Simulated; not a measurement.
## Structures of Ba₂Y: which is lowest?

Plane-wave DFT with scalar-relativistic PAW potentials, cutoff 420 eV, Γ-centred meshes chosen by cell and gap, Gaussian smearing with energies taken to zero width. Every cell was relaxed (cell and atoms) in a run of its own, within the symmetry of its start. Functional: PBE.

Relaxed structures (starts from databases or built by putting these elements on another compound's sites):
A. P-3m1, 3 atoms in the computed cell, a = 6.505 Å, c = 3.934 Å; sites (symmetry × multiplicity) Ba 3m. × 2, Y -3m. × 1; start: built
B. Fm-3m, 3 atoms in the computed cell, a = 9.021 Å; sites (symmetry × multiplicity) Ba -43m × 8, Y m-3m × 4; start: built

**Question.** Rank them by energy. Could pressure change the order?

**Answer.**
| structure | group | E − E(lowest) (meV/atom) | V (Å³/atom) | gap on mesh (eV) |
| --- | --- | --- | --- | --- |
| A | P-3m1 | 0.0 | 48.06 | 0.00 |
| B | Fm-3m | 440 | 61.17 | 0.00 |

A is lowest, 440 meV/atom under B. The lowest is also the densest of these, so pressure wouldn't bring one of the others in at first order. Other structures may lie lower than all of these, and vibrations aren't counted.

Spin-orbit coupling is left out, which matters for the bands of heavy elements.

Time and hardware: of two timed runs behind this (PBE cell relaxation; inputs of 3 atoms), the shorter took 20 s of wall time and the longer 68 s, on one thread of Intel Xeon 6975P-C (Granite Rapids). The hosts were shared, so the times are rough. The program was a development build.
